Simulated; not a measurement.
The calculation used an electronic-structure code, DFT PBE, scalar-relativistic, plane waves, PAW. Several structures of Sc3Te were relaxed, and the powder pattern of one of them was computed from 10° to 70° in 2θ (λ = 1.5406 Å; lines under 1 % are left out).

Cu Kα1 powder pattern (kinematic, no thermal factors).
```json
{"2θ (°)": "21.53", "relative intensity": "22"}
{"2θ (°)": "24.91", "relative intensity": "11"}
{"2θ (°)": "35.52", "relative intensity": "100"}
{"2θ (°)": "41.91", "relative intensity": "12"}
{"2θ (°)": "43.87", "relative intensity": "3"}
{"2θ (°)": "51.10", "relative intensity": "17"}
{"2θ (°)": "56.07", "relative intensity": "5"}
{"2θ (°)": "57.66", "relative intensity": "5"}
{"2θ (°)": "63.78", "relative intensity": "33"}
{"2θ (°)": "68.16", "relative intensity": "4"}
```

Question: Which structure gives it?
A.

```
Sc Te
1.0
     0.00000    3.57164    3.57164
     3.57164    0.00000    3.57164
     3.57164    3.57164    0.00000
Sc Te
3 1
Direct
  0.25000 0.25000 0.25000
  0.75000 0.75000 0.75000
  0.50000 0.50000 0.50000
  0.00000 0.00000 0.00000
```

B.

```
Sc Te
1.0
     1.83340    1.05852    8.92491
    -1.83340    1.05852    8.92491
     0.00000   -2.11703    8.92491
Sc Te
3 1
Direct
  0.57447 0.57447 0.57447
  0.75842 0.75842 0.75842
  0.33317 0.33317 0.33317
  0.16673 0.16673 0.16673
```

C.

```
Sc Te
1.0
     3.44320    0.00000    0.00000
    -1.72160    2.98190    0.00000
     0.00000    0.00000   10.66504
Sc Te
3 1
Direct
  0.66667 0.33333 0.23230
  0.66667 0.33333 0.76770
  0.33333 0.66667 0.00000
  0.66667 0.33333 0.50000
```

Answer: A. Its strongest line, at 2θ = 35.52°, has d = λ/(2 sin θ) = 2.526 Å and is the (2 2 0) reflection of the conventional Fm-3m cell with a = 7.143 Å. The others have their strongest lines at 32.8° (B); 29.9° (C).

The cells needn't be stable.
